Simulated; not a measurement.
# GeMo3: the cost of one run

All numbers are computed with an electronic-structure code through its Python package. Level of theory: DFT LDA, plane waves, PAW.

## Step 1: The structure

The structure is cubic, space group Pm-3n (No. 223). The conventional cell has a = 4.940 Å, b = 4.940 Å, c = 4.940 Å, α = 90.00°, β = 90.00°, γ = 90.00°. Around Ge (site symmetry m-3) lie 12 Mo at 2.76 Å. Around Mo (site symmetry -4m2) lie 2 Mo at 2.47 Å and 4 Ge at 2.76 Å.

The script holds or builds the structure itself.

## Step 2: The script

gemo3.py

```python
"""Bands of GeMo3 along a path through the zone."""

import sys

import dft as az
import numpy as np
from pymatgen.core import Structure
from scipy.ndimage import map_coordinates

lattice = az.Lattice.of(
    (4.939965, 0.0, 0.0),
    (0.0, 4.939965, 0.0),
    (0.0, 0.0, 4.939965),
)
sites = [
    ("Ge", (0.0, 0.0, 0.0)),
    ("Ge", (0.5, 0.5, 0.5)),
    ("Mo", (0.25, 0.0, 0.5)),
    ("Mo", (0.75, 0.0, 0.5)),
    ("Mo", (0.0, 0.5, 0.25)),
    ("Mo", (0.0, 0.5, 0.75)),
    ("Mo", (0.5, 0.75, 0.0)),
    ("Mo", (0.5, 0.25, 0.0)),
]
crystal = az.Crystal(lattice=lattice)
for symbol, position in sites:
    crystal = crystal.atom(symbol, position)

# high-symmetry points in fractions of the reciprocal vectors
path = [
    ("G", (0.0, 0.0, 0.0)),
    ("X", (0.0, 0.5, 0.0)),
    ("M", (0.5, 0.5, 0.0)),
    ("G", (0.0, 0.0, 0.0)),
    ("R", (0.5, 0.5, 0.5)),
    ("X", (0.0, 0.5, 0.0)),
]
base = (
    crystal.calculation()
    .functional("lda")
    .kpoints(5)
    .occupations("Gaussian", width=0.05)
    .scf(tolerance=1e-07)
    .band_structure([point for _, point in path], intervals=8)
    .scf(extra_bands=6)
    .density()
)
try:
    out = base.run()
except az.NonConvergedError as error:
    sys.exit(f"no convergence: {error}")
except az.RefusalError as error:
    sys.exit(f"input refused: {error}")
data = out.report

energy = data["free_energy_ev"]
print("GeMo3: {:.6f} eV = {:.6f} Ry = {:.6f} Ha".format(energy, energy / 13.605693, energy / 27.211386))
print("Fermi level {:.4f} eV, {} k-points, {} symmetry operations".format(data["fermi_energy_ev"], data["n_kpoints"], data["n_symmetry_ops"]))

final = Structure(out.lattice.cell_ang, [s.symbol for s in out.lattice.sites], [s.position_frac for s in out.lattice.sites])
# the grid holds the pseudo-density, which differs from the true one inside the cores
rho = out.density()
total = sum(channel.density_e_per_ang3 for channel in rho.channels[:2])
grid_cell = np.asarray(rho.fft_grid_basis) @ out.lattice.cell_ang
partner = min(final.get_neighbors(final[0], 5.0), key=lambda n: n.nn_distance)
line = np.linspace(final[0].coords, partner.coords, 11)
points = (line @ np.linalg.inv(grid_cell)) * rho.dims
values = map_coordinates(total, points.T, order=3, mode="grid-wrap")
print(f"from {final[0].specie} to {partner.specie}, {partner.nn_distance:.3f} A")
for t, value in zip(np.linspace(0, partner.nn_distance, 11), values):
    print(f"{t:7.3f} A  {value:9.4f} e/A^3")

bands = out.band_structure()
fermi = bands.fermi_energy_ev
print(f"zero of the bands: {fermi:.3f} eV, the Fermi level found on the SCF mesh")
for spin, channel in enumerate(bands.channels):
    levels = channel.eigenvalues_ev - fermi
    crossing = [b for b in range(levels.shape[1]) if levels[:, b].min() < 0 < levels[:, b].max()]
    print(f"channel {spin}: bands that cross the Fermi level on this path:", [b + 1 for b in crossing] or "none")
    shown = crossing or sorted(np.argsort(np.abs(levels).min(axis=0))[:2])
    for k, row in zip(bands.kpoints_frac, levels[:, shown]):
        print(f"{k[0]:7.3f} {k[1]:7.3f} {k[2]:7.3f}  ", " ".join(f"{e:8.3f}" for e in row))
```

## Step 3: Running it

Launch:

```bash
$ python gemo3.py
```

**Question.** How long does this script take on 1 thread of Arm Neoverse V1, shared host, and how much memory does it need?

About 13 s, with a peak of 0.51 GiB.
